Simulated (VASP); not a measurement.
# TiSi (P6_3/mmc) in VASP: relaxation of cell and atoms with PBE

Aim: the relaxation of cell and atoms of TiSi with PBE.

Everything below comes from runs of VASP 6.6.1. Logs are shortened: lines on timing, memory, paths and dates and some standing lists are left out, and cuts for length are marked.

### 1 The structure

Symmetry: P6_3/mmc, No. 194, hexagonal system. The conventional cell has a = 3.282 Å, b = 3.282 Å, c = 5.519 Å, α = 90.00°, β = 90.00°, γ = 120.00°. Ti (site symmetry -3m) is surrounded by 6 Si at 2.34 Å. Si (site symmetry -6m2) is surrounded by 6 Ti at 2.34 Å.

The cell was built by a generator and needn't be a form met in nature.

### 2 Relaxation of cell and atoms, PBE

INCAR reads:

```
SYSTEM = TiSi
PREC     = Normal         ! precision mode
ENCUT    = 520            ! plane-wave cutoff, eV
EDIFF    = 1E-4           ! SCF threshold, eV
ISMEAR   = 0              ! smearing method
SIGMA    = 0.15           ! smearing width, eV
LREAL    = .False.        ! projectors in reciprocal space
LASPH    = .True.         ! aspherical terms in the spheres
NELM     = 60             ! most SCF steps
ALGO     = Fast           ! electronic algorithm
ISIF     = 3              ! what is computed and relaxed
LWAVE    = .False.        ! write WAVECAR
LCHARG   = .False.        ! write CHGCAR
GGA      = PE             ! functional
IBRION   = 2              ! ionic algorithm
NSW      = 24             ! ionic steps
EDIFFG   = -0.08          ! ionic threshold
```

KPOINTS reads:

```
Automatic mesh
0
Gamma
  7 7 4
  0 0 0
```

POSCAR reads:

```
TiSi
1.0
    3.2819316400      0.0000000000      0.0000000000
   -1.6409658200      2.8422361800      0.0000000000
    0.0000000000      0.0000000000      5.5185922300
Ti Si
2 2
Direct
    0.0000000000      0.0000000000      0.0000000000
    0.0000000000      0.0000000000      0.5000000000
    0.3333333300      0.6666666700      0.2500000000
    0.6666666700      0.3333333300      0.7500000000
```

Potentials or basis: VASP PAW PBE potentials, release 64 (Ti_sv, Si).

Launch:

```sh
cat potpaw_PBE.64/Ti_sv/POTCAR potpaw_PBE.64/Si/POTCAR > POTCAR
mpirun -np 1 vasp_std > vasp.out
```

OUTCAR:

```text
SYSTEM = TiSi
   PREC = Normal
   ENCUT = 520
   EDIFF = 1E-4
   ISMEAR = 0
   LREAL = .False.
   LASPH = .True.
   NELM = 60
   ISIF = 3
   GGA = PE
   IBRION = 2
   NSW = 24
   EDIFFG = -0.08

 ion  position               nearest neighbor table
   1  0.000  0.000  0.000-   3 2.34   4 2.34   4 2.34   3 2.34   4 2.34   3 2.34   2 2.76   2 2.76

   2  0.000  0.000  0.500-   3 2.34   4 2.34   4 2.34   3 2.34   4 2.34   3 2.34   1 2.76   1 2.76

   3  0.333  0.667  0.250-   1 2.34   2 2.34   1 2.34   2 2.34   1 2.34   2 2.34
   4  0.667  0.333  0.750-   1 2.34   2 2.34   1 2.34   2 2.34   1 2.34   2 2.34

  LATTYP: Found a hexagonal cell.
 ALAT       =     3.2819316400
 C/A-ratio  =     1.6815073668

  Lattice vectors:

 A1 = (   3.2819316400,   0.0000000000,   0.0000000000)
 A2 = (  -1.6409658200,   2.8422361800,   0.0000000000)
 A3 = (   0.0000000000,   0.0000000000,   5.5185922300)

Analysis of symmetry for initial positions (statically):
=====================================================================
 Subroutine PRICEL returns:
 Original cell was already a primitive cell.

 Routine SETGRP: Setting up the symmetry group for a
 hexagonal supercell.

 Subroutine GETGRP returns: Found 24 space group operations
 (whereof 12 operations were pure point group operations)
 out of a pool of 24 trial point group operations.

The static configuration has the point symmetry D_3d.
 The point group associated with its full space group is D_6h.

Analysis of symmetry for dynamics (positions and initial velocities):
=====================================================================
 Subroutine PRICEL returns:
 Original cell was already a primitive cell.

 Routine SETGRP: Setting up the symmetry group for a
 hexagonal supercell.

 Subroutine GETGRP returns: Found 24 space group operations
 (whereof 12 operations were pure point group operations)
 out of a pool of 24 trial point group operations.

The dynamic configuration has the point symmetry D_3d.
 The point group associated with its full space group is D_6h.

 Subroutine INISYM returns: Found 24 space group operations
 (whereof 12 operations are pure point group operations),
 and found     1 'primitive' translations

----------------------------------------------------------------------------------------

                                     Primitive cell

  volume of cell :      51.4776

  direct lattice vectors                    reciprocal lattice vectors
     3.281931640  0.000000000  0.000000000     0.304698607  0.175917823  0.000000000
    -1.640965820  2.842236180  0.000000000     0.000000000  0.351835645  0.000000000
     0.000000000  0.000000000  5.518592230     0.000000000  0.000000000  0.181205633

  length of vectors
     3.281931640  3.281931645  5.518592230     0.351835646  0.351835645  0.181205633

  position of ions in fractional coordinates (direct lattice)
     0.000000000  0.000000000  0.000000000
     0.000000000  0.000000000  0.500000000
     0.333333330  0.666666670  0.250000000
     0.666666670  0.333333330  0.750000000

  ion indices of the primitive-cell ions
   primitive index   ion index
                 1           1
                 2           2
                 3           3
                 4           4

----------------------------------------------------------------------------------------

 KPOINTS: Automatic mesh

Automatic generation of k-mesh.
 Grid dimensions read from file:
 generate k-points for:    7    7    4

 Generating k-lattice:

  Cartesian coordinates                     Fractional coordinates (reciprocal lattice)
     0.043528372  0.025131118  0.000000000     0.142857143  0.000000000  0.000000000
     0.000000000  0.050262235  0.000000000     0.000000000  0.142857143  0.000000000
     0.000000000  0.000000000  0.045301408     0.000000000  0.000000000  0.250000000

  Length of vectors
     0.050262235  0.050262235  0.045301408

  Shift w.r.t. Gamma in fractional coordinates (k-lattice)
     0.000000000  0.000000000  0.000000000

 Subroutine IBZKPT returns following result:
 ===========================================

 Found     24 irreducible k-points:

 Following reciprocal coordinates:
            Coordinates               Weight
  0.000000  0.000000  0.000000      1.000000
  0.142857  0.000000  0.000000      6.000000
  0.285714  0.000000  0.000000      6.000000
  0.428571  0.000000  0.000000      6.000000
  0.142857  0.142857  0.000000      6.000000
  0.285714  0.142857  0.000000     12.000000
[... 16 lines left out ...]
  0.428571  0.142857  0.500000      6.000000
  0.285714  0.285714  0.500000      6.000000
   k-points           NKPTS =     24   k-points in BZ     NKDIM =     24   number of bands    NBANDS=     20
   number of dos      NEDOS =    301   number of ions     NIONS =      4
   total plane-waves  NPLWV =  10368
   dimension x,y,z NGX =    18 NGY =   18 NGZ =   32
   dimension x,y,z NGXF=    36 NGYF=   36 NGZF=   64
   ions per type =               2   2
   NGX,Y,Z   is equivalent  to a cutoff of   9.12,  9.12,  9.64 a.u.
   NGXF,Y,Z  is equivalent  to a cutoff of  18.24, 18.24, 19.28 a.u.
 SYSTEM =  TiSi
   PREC   = normal    normal or accurate (medium, high low for compatibility)
   ISTART =      0    job   : 0-new  1-cont  2-samecut
   ICHARG =      2    charge: 1-file 2-atom 10-const
   ISPIN  =      1    spin polarized calculation?
   LNONCOLLINEAR =      F non collinear calculations
   LSORBIT =      F    spin-orbit coupling
   LASPH  =      T    aspherical Exc in radial PAW
   ENCUT  =  520.0 eV  38.22 Ry    6.18 a.u.   6.10  6.10 10.26*2*pi/ulx,y,z
   NELM   =     60;   NELMIN=  2; NELMDL= -5     # of ELM steps
   EDIFF  = 0.1E-03   stopping-criterion for ELM
   LREAL  =      F    real-space projection
   EDIFFG = -.8E-01   stopping-criterion for IOM
   NSW    =     24    number of steps for IOM
   IBRION =      2    ionic relax: 0-MD 1-quasi-New 2-CG
   NFREE  =      1    steps in history (QN), initial steepest desc. (CG)
   ISIF   =      3    stress and relaxation
   ISYM   =      2    0-nonsym 1-usesym 2-fastsym
   POTIM  = 0.5000    time-step for ionic-motion
   TEBEG  =    0.0;   TEEND  =   0.0 temperature during run
   PSTRESS=    0.0 pullay stress
   NELECT =      32.0000    total number of electrons
   NUPDOWN=      -1.0000    fix difference up-down
   EMIN   =  10.00;   EMAX   =-10.00  energy-range for DOS
   EFERMI =   0.00;   METHOD = LEGACY
   ISMEAR =     0;   SIGMA  =   0.15  broadening in eV -4-tet -1-fermi 0-gaus
   EFERMI_NEDOS =   21; number of points for ismear=-14 and -15
   IALGO  =     68    algorithm
   IMIX   =      4    mixing-type and parameters
     AMIX     =   0.40;   BMIX     =  1.00
     AMIX_MAG =   1.60;   BMIX_MAG =  1.00
  volume/ion in A,a.u.               =      12.87        86.85
  Fermi-wavevector in a.u.,A,eV,Ry     =   1.397179  2.640286 26.560071  1.952110
  Thomas-Fermi vector in A             =   2.520461
   LORBIT       =      0    0 simple, 1 ext, 2 COOP (PROOUT), +10 PAW based schemes
   GGA     = PE    functional components
   LHFCALC =     F    Hartree Fock is set to
   AEXX    =    0.0000 exact exchange contribution
   IVDW    =     0    specifies the selected vdW correction
   LEPSILON=     F    determine dielectric tensor
   LRPA    =     F    only Hartree local field effects (RPA)
 conjugate gradient relaxation of ions
 non-spin polarized calculation
 RMM-DIIS sequential band-by-band and
 Gauss-broadening in eV      SIGMA  =   0.15
  energy-cutoff  :      520.00
  volume of cell :       51.48
 maximum number of plane-waves:      1410
   NGX = 13   NGY = 13   NGZ = 21

--------------------------------------- Ionic step        1  -------------------------------------------

 number of electron      32.0000028 magnetization

 Free energy of the ion-electron system (eV)
  ---------------------------------------------------
  ext. energy  EPLUGINS =         0.00000000
  ---------------------------------------------------
  free energy    TOTEN  =       -25.14725026 eV

  energy without entropy =      -25.12453704  energy(sigma->0) =      -25.13589365

 E-fermi :  10.8329     XC(G=0): -12.2239

 val. band max:       10.8193026821   @ k =   0.2857   0.2857   0.0000
 cond. band min:      10.8378518322   @ k =   0.1429   0.1429   0.0000
 fundamental gap:      0.0185491501
 Fermi energy:        10.8329028687
[... 1147 lines left out ...]
     19      22.3467      0.00000
     20      22.5156      0.00000

------------------------ aborting loop EDIFF was not reached (unconverged)  ----------------------------

  FORCE on cell =-STRESS in cart. coord.  units (eV):
  Direction    XX          YY          ZZ          XY          YZ          ZX
  --------------------------------------------------------------------------------------
  -------------------------------------------------------------------------------------
  Total       57.5895421     57.5895424     67.6741717      0.0000000      0.0000000      0.0000000
  in kB      944.2982466    944.2982522   1109.6563605      0.0000000      0.0000000      0.0000000
  external PRESSURE =     999.4176198 kB  Pullay stress =       0.0000000 kB
[... 25 lines left out ...]
--------------------------------------- Ionic step        3  -------------------------------------------

 number of electron      32.0002091 magnetization

------------------------ aborting loop EDIFF was not reached (unconverged)  ----------------------------

  FORCE on cell =-STRESS in cart. coord.  units (eV):
  Direction    XX          YY          ZZ          XY          YZ          ZX
  --------------------------------------------------------------------------------------
  -------------------------------------------------------------------------------------
  Total     -114.0315416   -114.0315425   -162.8015293      0.0000000     -0.0000000      0.0000000
  in kB     -481.8232055   -481.8232095   -687.8934867      0.0000000     -0.0000000      0.0000000
  external PRESSURE =    -550.5133006 kB  Pullay stress =       0.0000000 kB
[... 1140 lines left out ...]
     19       1.3770      0.00003
     20       1.5688      0.00000

[... ionic steps 4 to 14 ...]

--------------------------------------- Ionic step       15  -------------------------------------------

 number of electron      31.9999988 magnetization

------------------------ aborting loop because EDIFF is reached ----------------------------------------
[... 71 lines left out ...]
--------------------------------------- Ionic step       17  -------------------------------------------

 number of electron      32.0000052 magnetization

 Free energy of the ion-electron system (eV)
  ---------------------------------------------------
  ext. energy  EPLUGINS =         0.00000000
  ---------------------------------------------------
  free energy    TOTEN  =       -28.02055598 eV

  energy without entropy =      -28.00289356  energy(sigma->0) =      -28.01172477

 E-fermi :   7.9172     XC(G=0): -11.0053

 val. band max:        7.9034625102   @ k =   0.2857   0.0000   0.5000
 cond. band min:       7.9944803285   @ k =   0.1429   0.0000   0.0000
 fundamental gap:      0.0910178183
 Fermi energy:         7.9171985419
[... 581 lines left out ...]
  FREE ENERGIE OF THE ION-ELECTRON SYSTEM (eV)
  ---------------------------------------------------
  free  energy   TOTEN  =       -28.0205559776 eV

  energy  without entropy=      -28.0028935572  energy(sigma->0) =      -28.01172477

 reached required accuracy - stopping structural energy minimisation
```

It took 5.2 min on 1 thread of Intel Xeon 6975P-C (Granite Rapids), shared host; peak memory 0.15 GiB.

Results:

```
Free energy                            : -28.0206 eV
Relaxed volume                         : 16.85 Å³/atom
Relaxed cell                           : a = 3.443 Å, b = 3.443 Å, c = 6.564 Å, α = 90.00°, β = 90.00°, γ = 120.00°
Space group after relaxing (to 0.05 Å) : P6_3/mmc (No. 194)
Energy gained by relaxing              : 718.3 meV/atom
Ionic steps                            : 17
Pressure after relaxing                : -0.4 GPa
Band gap on the k mesh                 : none (metal or under the smearing width)
```

Stress tensor (GPa, compression positive):
```
-0.37  0.00  0.00
 0.00 -0.37  0.00
 0.00  0.00 -0.61
```

Step by step:
| step | energy change (eV) | largest force (eV/Å) | pressure (GPa) | volume (Å³) |
| --- | --- | --- | --- | --- |
| 1 | 0.0000 | 0.0000 | 61.76 | 51.48 |
| 2 | 144.9408 | 0.0000 | 99.94 | 97.71 |
| 3 | 84.5850 | 0.0000 | -55.05 | 379.18 |
| 4 | 188.4521 | 0.0000 | 7.92 | 160.55 |
| 5 | 210.2666 | 0.0000 | 40.81 | 170.29 |
| 6 | 19.7559 | 0.0000 | -22.26 | 261.07 |
| 7 | 13.6566 | 0.0000 | -17.92 | 214.71 |
| 8 | 10.9769 | 0.0000 | -16.34 | 191.65 |
| 9 | 9.7483 | 0.0000 | -17.09 | 180.76 |
| 10 | 9.1558 | 0.0000 | -17.15 | 175.47 |
| 11 | -2.2479 | 0.0000 | 10.88 | 64.89 |
| 12 | -2.5655 | 0.0000 | -2.94 | 72.39 |
| 13 | -2.5661 | 0.0000 | -0.79 | 70.88 |
| 14 | -2.7673 | 0.0000 | 1.78 | 67.34 |
| 15 | -2.7799 | 0.0000 | 6.89 | 64.85 |
| 16 | -2.8706 | 0.0000 | -0.40 | 67.74 |
| 17 | -2.8733 | 0.0000 | -0.45 | 67.40 |

Final structure:
```xyz
4
Lattice="3.4435 0.0000 0.0000 -1.7217 2.9821 0.0000 0.0000 0.0000 6.5638" Properties=species:S:1:pos:R:3 pbc="T T T"
Ti    0.0000    0.0000    0.0000
Ti    0.0000    0.0000    3.2819
Si    0.0000    1.9881    1.6410
Si    1.7217    0.9940    4.9229
```

Levels at points of the mesh, in eV from the Fermi level:
| k point | band 14 | band 15 | band 16 | band 17 | band 18 | band 19 |
| --- | --- | --- | --- | --- | --- | --- |
| (0.00, 0.00, 0.00) | -0.90 | 0.34 | 0.34 | 0.61 | 0.61 | 1.85 |
| (0.00, 0.00, 0.50) | -0.37 | -0.37 | -0.37 | 1.08 | 1.08 | 1.08 |

Caveat: the volume moved by over 15 % at a fixed basis, so the end points are rough; the relaxation stopped at a loose force limit of 0.08 eV/Å, so its end isn't a converged minimum.
